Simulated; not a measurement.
## TmGa3Hg3As2N4 (drawn start structure)

Level of theory: DFT, PBE, scalar-relativistic, collinear spin; plane waves to 420 eV with PAW datasets, Γ-centred 4×4×4 mesh, 0.05 eV Gaussian smearing. The datasets are the program's generated set soft_2.

```yaml
crystal:
  lattice:
    - [9.62333, 0.00000, 0.00000]
    - [-4.81166, 8.33405, 0.00000]
    - [0.00000, 0.00000, 7.26836]
  atoms:
    - { symbol: Tm, position: [0.00000, 0.00000, 0.50000] }
    - { symbol: Ga, position: [0.33333, 0.66667, 0.00002] }
    - { symbol: Ga, position: [0.66667, 0.33333, 0.99998] }
    - { symbol: Ga, position: [0.00000, 0.00000, 0.00000] }
    - { symbol: Hg, position: [0.50000, 0.00000, 0.50000] }
    - { symbol: Hg, position: [0.00000, 0.50000, 0.50000] }
    - { symbol: Hg, position: [0.50000, 0.50000, 0.50000] }
    - { symbol: As, position: [0.33333, 0.66667, 0.50004] }
    - { symbol: As, position: [0.66667, 0.33333, 0.49996] }
    - { symbol: N, position: [0.33333, 0.66667, 0.75882] }
    - { symbol: N, position: [0.33333, 0.66667, 0.24123] }
    - { symbol: N, position: [0.66667, 0.33333, 0.24118] }
    - { symbol: N, position: [0.66667, 0.33333, 0.75877] }
```

The cell came from substitution into a structure type; whether the compound takes it is for experiment to say.

Magnetic state: ferromagnetic, site spin moments Tm 1.04 μB.

The cell is relaxed to zero pressure at this level.

Path: Γ–M–K–Γ–A–L–H–A | L–M | H–K, with Γ = (0.000, 0.000, 0.000), M = (0.500, 0.000, 0.000), K = (0.333, 0.333, 0.000), A = (0.000, 0.000, 0.500), L = (0.500, 0.000, 0.500), H = (0.333, 0.333, 0.500) in reciprocal vectors of the calculation's cell.

Q: Is it a metal or an insulator, and if it has a gap, where are the band edges on this path?

A: A metal: bands cross the Fermi level.

Levels between -3 and 5 eV from the Fermi level at the path's named points:
| point | spin | below E_F (eV) | above E_F (eV) |
| --- | --- | --- | --- |
| Γ | up | -2.06 -1.69 -1.69 -1.69 -1.69 -1.43 -1.42 -1.42 -0.98 -0.98 -0.95 -0.87 -0.84 -0.84 -0.43 -0.43 -0.28 0.00 | 0.16 0.16 1.58 1.58 1.83 1.83 2.01 2.01 2.26 2.26 2.61 2.76 2.83 3.63 3.70 3.92 3.92 4.09 4.09 4.38 4.38 4.68 |
| Γ | down | -1.69 -1.69 -1.69 -1.69 -1.43 -1.42 -1.42 -0.55 -0.55 -0.52 -0.42 -0.42 -0.35 -0.10 -0.10 -0.06 | 0.04 0.15 0.16 0.16 1.58 1.58 1.83 1.83 2.05 2.05 2.34 2.34 2.68 2.77 2.90 3.63 3.70 3.92 3.92 4.10 4.10 4.38 4.38 4.68 |
| M | up | -2.06 -1.71 -1.70 -1.67 -1.61 -1.55 -1.51 -1.42 -0.98 -0.98 -0.94 -0.87 -0.84 -0.84 -0.54 -0.34 -0.25 | 0.17 0.23 0.59 0.64 1.14 1.66 1.87 2.01 2.19 2.38 2.48 3.10 3.19 3.34 3.43 3.44 3.53 3.85 4.01 4.20 4.43 4.44 4.47 |
| M | down | -1.71 -1.70 -1.67 -1.61 -1.55 -1.51 -1.42 -0.55 -0.55 -0.52 -0.51 -0.34 -0.33 -0.10 -0.10 -0.05 | 0.15 0.17 0.23 0.59 0.64 1.14 1.71 1.90 2.04 2.25 2.38 2.56 3.12 3.19 3.35 3.43 3.50 3.56 3.90 4.01 4.21 4.43 4.44 4.48 |
| K | up | -2.06 -1.72 -1.70 -1.61 -1.61 -1.56 -1.56 -1.41 -0.98 -0.98 -0.94 -0.87 -0.84 -0.84 -0.58 -0.30 -0.25 | 0.22 0.22 0.59 0.59 1.18 1.83 1.83 1.94 1.94 2.39 2.85 2.85 3.21 3.21 3.25 3.42 3.42 3.93 4.17 4.17 4.45 4.93 |
| K | down | -1.72 -1.70 -1.61 -1.61 -1.56 -1.56 -1.41 -0.56 -0.55 -0.55 -0.51 -0.33 -0.30 -0.10 -0.10 -0.05 | 0.16 0.22 0.22 0.59 0.59 1.19 1.87 1.87 1.96 1.96 2.46 2.90 2.90 3.21 3.21 3.32 3.43 3.43 3.93 4.19 4.19 4.45 4.94 |
| A | up | -2.55 -2.55 -2.27 -2.27 -2.05 -1.62 -1.03 -0.97 -0.97 -0.95 -0.95 -0.95 -0.86 -0.84 -0.84 | 0.20 0.20 0.26 0.49 0.49 0.89 1.25 1.33 1.33 1.96 2.22 2.22 2.56 2.56 2.96 2.96 2.98 2.98 3.22 3.74 3.94 3.94 3.94 3.94 4.56 4.81 4.88 4.88 |
| A | down | -2.55 -2.55 -2.27 -2.27 -1.59 -1.03 -0.95 -0.95 -0.54 -0.54 -0.52 -0.10 -0.10 -0.10 | 0.12 0.19 0.19 0.26 0.50 0.50 0.89 1.32 1.34 1.34 1.96 2.30 2.30 2.57 2.57 2.98 2.98 3.00 3.00 3.23 3.74 3.94 3.94 3.94 3.94 4.58 4.81 4.90 4.90 |
| L | up | -2.56 -2.47 -2.36 -2.26 -2.26 -2.05 -1.79 -1.75 -1.00 -0.97 -0.97 -0.93 -0.86 -0.84 -0.84 -0.47 -0.18 | 0.07 0.20 0.61 0.62 1.28 1.28 1.47 1.48 1.52 1.73 2.43 2.52 2.85 2.92 2.93 3.00 3.17 3.68 3.69 3.72 3.86 3.92 3.94 3.94 3.97 |
| L | down | -2.56 -2.47 -2.36 -2.26 -2.26 -1.79 -1.73 -0.99 -0.54 -0.54 -0.52 -0.47 -0.18 -0.10 -0.10 -0.09 | 0.07 0.12 0.19 0.62 0.65 1.28 1.28 1.48 1.50 1.52 1.78 2.51 2.53 2.88 2.95 2.96 3.00 3.18 3.68 3.70 3.75 3.87 3.93 3.94 3.94 4.02 |
| H | up | -2.56 -2.42 -2.42 -2.26 -2.05 -2.01 -2.01 -1.78 -1.01 -0.97 -0.97 -0.94 -0.86 -0.84 -0.84 -0.32 -0.32 | 0.13 0.13 0.60 0.66 1.21 1.21 1.52 1.52 1.83 1.83 2.00 2.56 2.56 2.78 2.93 2.93 3.57 3.57 3.71 3.83 3.83 3.88 4.05 4.17 4.57 4.57 |
| H | down | -2.56 -2.42 -2.42 -2.26 -2.01 -2.01 -1.75 -1.01 -0.54 -0.54 -0.52 -0.32 -0.32 -0.10 -0.10 -0.09 | 0.12 0.13 0.13 0.65 0.66 1.23 1.23 1.52 1.52 1.84 1.84 2.03 2.62 2.62 2.78 2.96 2.96 3.57 3.57 3.73 3.84 3.84 3.88 4.05 4.20 4.60 4.60 |

Without a U the open 4f shell is pinned at the Fermi level, an artefact: in the real crystal it splits into occupied and empty levels away from it, and its large orbital moment is missing here. These numbers lack spin–orbit coupling. The run wasn't fully tested for a lower electronic state. Site moments are of spin, integrated over atomic spheres. No antiparallel order was tried.

A lower state of the open shells can't be excluded, and forces and pressures are less sure for it.

The run behind this (13 atoms in its input, 2 SCF iterations) took 58 s of wall time on 8 threads of Intel Xeon 6975P-C (Granite Rapids), with a peak memory of 8 GiB. Command: `dft run input.yaml --threads 8 --pin off --max-ram 14336MiB --backend cpu --events-out ev --progress --plain --runs-dir out`. The host was shared with other jobs. The program was a development build.
